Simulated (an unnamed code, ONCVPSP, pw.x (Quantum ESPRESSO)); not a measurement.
## Equation-of-state test of one ONCV potential (Ge (Z = 32))

ONCVPSP 4.0.1.1 (patched build) input, shortened (lines: element, Z, core and valence counts, functional; n l f; lmax; l rc ep ncon nbas qcut; lloc lpopt rc5 dvloc0; l nproj debl; icmod fcfact rcfact), PBE, scalar-relativistic:

```
  Ge 32.00    6    2        4      upf
    1    0    2.00
    2    0    2.00
    2    1    6.00
    3    0    2.00
    3    1    6.00
    3    2   10.00
    4    0    2.00
    4    1    2.00
    2
    0    1.75    0.00    5    9    4.00
    1    1.85    0.00    4    8    5.10
    2    1.75    0.36    4    7    6.00
    4    5    1.15    0.00
    0    2    3.60
    1    2    3.60
    2    2    3.10
    1    0.20    0.00
```

Atomic tests: cutoffs needed: 9.1 Ha and 35 Ha (the cutoffs (Ha) at which the residual kinetic energy of the hardest occupied pseudo-wave falls to 1 and 0.1 mHa per electron) The cutoffs count occupied waves only; projector 2 of the d channel, the hardest unoccupied one, needs 78 Ha at the loose tolerance.; ghost test: no bound ghost flagged; GHOST(+) flagged for d at 8.0 eV, s at 75.1 eV; largest excitation error: -236 meV (all-electron minus pseudo) for 4s1 4p0, out of 4 test configurations.

Crystal test: fcc Ge in pw.x 7.5, no spin, 13³ k-points, Fermi–Dirac smearing 0.01 Ry, cutoffs 85/340 Ry. The reference is all-electron LAPW (unnamed code) with the same functional, mesh and smearing; V0 and B0 come from Birch–Murnaghan fits to the pressures at five volumes. Errors are pseudo minus all-electron; Δ is the rms difference of the E(V) curves that follow from these fits, minima aligned, over ±6 % about the mean V0. Mesh and smearing are coarse, so the numbers serve the comparison and aren't converged zero-temperature values; the lattice is a test structure that the element need not adopt.

All-electron: a0 = 4.278 Å (V0 = 19.58 Å³/atom), B0 = 60.8 GPa.

Task: How far does the potential miss the all-electron equation of state?

Result: mean pressure error (GPa): -2.86; a0 (Å): 4.207; a0 error (%): -1.66; B0 error (%): +3.1; Δ (meV/atom): 13.0. This is a poor potential for the solid. The generator flags a localised state at positive energy (d at 8 eV).

```csv
V (Å³/atom),P all-electron (GPa),P pseudo (GPa)
18.596,3.50,0.07
19.086,1.64,-1.48
19.575,0.01,-2.82
20.064,-1.41,-3.99
20.554,-2.66,-5.01
```

Task: At the middle volume, how do free energy and pressure move when the wave cutoff is lowered (ecutrho kept at four times it)?

Result:

```tsv
cutoff (Ry)	shift of F (meV/atom)	shift of P (GPa)
38	+27.9	+0.58
51	+16.8	+0.20
68	+6.8	+0.27
```

Input at the middle volume:

```
&control
  calculation='scf', prefix='x', pseudo_dir='./', outdir='./tmp', tstress=.true., disk_io='none'
/
&system
  ibrav=0, nat=1, ntyp=1, ecutwfc=85, ecutrho=340, nbnd=9,
  occupations='smearing', smearing='fd', degauss=0.01
/
&electrons
  conv_thr=1e-09, mixing_beta=0.4, electron_maxstep=70
/
ATOMIC_SPECIES
Ge 1.0 Ge.UPF
CELL_PARAMETERS angstrom
  0.00000000 2.13906472 2.13906472
  2.13906472 0.00000000 2.13906472
  2.13906472 2.13906472 0.00000000
ATOMIC_POSITIONS crystal
Ge 0.0000 0.0000 0.0000
K_POINTS automatic
13 13 13 0 0 0
```

```bash
pw.x < Ge.scf.in > Ge.scf.out
```

Lines of the output:

```
Message from routine setup:
     using ibrav=0 with symmetry is DISCOURAGED, use correct ibrav instead
     lattice parameter (alat)  =       5.7166  a.u.
     unit-cell volume          =     132.0986 (a.u.)^3
     number of electrons       =         4.00
     number of Kohn-Sham states=            9
     kinetic-energy cutoff     =      85.0000  Ry
     charge density cutoff     =     340.0000  Ry
     scf convergence threshold =      1.0E-09
     Exchange-correlation= PBE
     number of k points=    84  Fermi-Dirac smearing, width (Ry)=  0.0100
     iteration #  1     ecut=    85.00 Ry     beta= 0.40
     c_bands:  1 eigenvalues not converged
     c_bands:  1 eigenvalues not converged
     c_bands:  2 eigenvalues not converged
     c_bands:  1 eigenvalues not converged
     c_bands:  3 eigenvalues not converged
     c_bands:  3 eigenvalues not converged
     c_bands:  3 eigenvalues not converged
     c_bands:  2 eigenvalues not converged
     [... 11 repeated lines left out ...]
     total energy              =      -9.89942438 Ry
     estimated scf accuracy    <       0.00215578 Ry
     iteration #  2     ecut=    85.00 Ry     beta= 0.40
     total energy              =      -9.89923126 Ry
     estimated scf accuracy    <       0.00063214 Ry
     iteration #  3     ecut=    85.00 Ry     beta= 0.40
     [... 3 repeated lines left out ...]
     total energy              =      -9.89930488 Ry
     estimated scf accuracy    <       0.00000320 Ry
     iteration #  4     ecut=    85.00 Ry     beta= 0.40
     [... 16 repeated lines left out ...]
     total energy              =      -9.89934909 Ry
     estimated scf accuracy    <       0.00000005 Ry
     iteration #  5     ecut=    85.00 Ry     beta= 0.40
     [... 5 repeated lines left out ...]
     total energy              =      -9.89934918 Ry
     estimated scf accuracy    <          1.6E-09 Ry
     iteration #  6     ecut=    85.00 Ry     beta= 0.40
     [... 3 repeated lines left out ...]
     the Fermi energy is     7.4302 ev
!    total energy              =      -9.89934918 Ry
     estimated scf accuracy    <          1.1E-11 Ry
     smearing contrib. (-TS)   =      -0.00215375 Ry
     The total energy is F=E-TS. E is the sum of the following terms:
     one-electron contribution =       3.70250771 Ry
     hartree contribution      =       0.09137346 Ry
     xc contribution           =      -4.61718743 Ry
     ewald contribution        =      -9.07388917 Ry
     convergence has been achieved in   6 iterations
          total   stress  (Ry/bohr**3)                   (kbar)     P=      -28.20
     Message from routine punch:
     Nothing written, as per user request (disk_io='none')
```

The run at the middle volume (84 k-points, 6 iterations) took about 41 s on one core of a shared host (Neoverse-N1, 64 threads, 124 GiB, load 54).
